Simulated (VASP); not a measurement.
A run of VASP 6.6.1 is set up as follows.

The input INCAR:

```
ALGO = Fast
EDIFF = 1E-6
EDIFFG = -0.01
ENCUT = 520
GGA = PS
IBRION = 2
ISIF = 2
ISMEAR = 0
LASPH = True
LCHARG = False
LREAL = False
LWAVE = False
NELM = 60
NSW = 40
PREC = Accurate
SIGMA = 0.05
```

File KPOINTS:

```
k-points
0
Gamma
  8 8 8
```

Contents of POSCAR:

```
Si2W
1.0
    0.0000000000      2.8741980800      2.8741980800
    2.8741980800      0.0000000000      2.8741980800
    2.8741980800      2.8741980800      0.0000000000
Si W
2 1
Direct
    0.2500000000      0.2500000000      0.2500000000
    0.7500000000      0.7500000000      0.7500000000
    0.0000000000      0.0000000000      0.0000000000
```

Potentials or basis: VASP PAW PBE potentials, release 64 (Si, W_sv).

Run with:

```sh
$ cat potpaw_PBE.64/Si/POTCAR potpaw_PBE.64/W_sv/POTCAR > POTCAR
$ mpirun -np 1 vasp_std > vasp.out
```

Question: Predict the band gap on the k mesh.

Answer: None (metal or under the smearing width).

Final structure:
```yaml
crystal:
  lattice:
    - [0.00000, 2.87420, 2.87420]
    - [2.87420, 0.00000, 2.87420]
    - [2.87420, 2.87420, 0.00000]
  atoms:
    - { symbol: Si, position: [0.25000, 0.25000, 0.25000] }
    - { symbol: Si, position: [0.75000, 0.75000, 0.75000] }
    - { symbol: W, position: [0.00000, 0.00000, 0.00000] }
```

Caveat: the relaxation stopped at its first step, so nothing moved. Spin-orbit coupling is left out, which matters for the levels of W.

The PBEsol relaxation behind this (3 atoms in its input) took 21 s (wall time) on one MPI rank of Intel Xeon Platinum 8488C (Sapphire Rapids). The host was shared with other jobs, which can slow a run.
